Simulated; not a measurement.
TmCl (I-4m2)

Level of theory: DFT PBE, scalar-relativistic, plane waves, PAW, and for the lanthanide a 4f-in-core norm-conserving potential.

Cutoff 690 eV; k points 18×18×18 on the computed 2-atom cell (Γ-centred); Gaussian smearing, width 0.10 eV; no spin polarisation.

The structure is relaxed at this level of theory with its symmetry kept, and needn't be the ground state of this composition.

Space group I-4m2 (No. 119), tetragonal, a = 4.328 Å, c = 6.111 Å. Around Tm lie 4 Cl at 2.65 Å; Cl is surrounded by 4 Tm at 2.65 Å.

* Volume per atom: 28.61 Å³
* Kohn–Sham band gap: none (metal)
* Density of states at the Fermi level: 1.3 states/eV per cell

Spin-orbit coupling is left out, which matters for the bands of heavy elements.

Another cell of TmCl relaxed alike, in P6_3/mmc, lies 0.43 eV/atom lower, so this cell isn't the stable form at this level.

The cell was found from a structure generator's guess, not taken from experiment.

The lanthanide is trivalent by construction, without f bands, f moments or other valences.

Wall times, where recorded: PBE single point (2 atoms), 5.2 min; PBE cell relaxation (2 runs, 2 to 4 atoms), 2.2 to 26 min each. They ran on one thread of Intel Xeon at 2.5 GHz (Skylake/Cascade Lake). Each time covers all that its run computed. The hosts were shared, so the times are rough. The program was a development build.
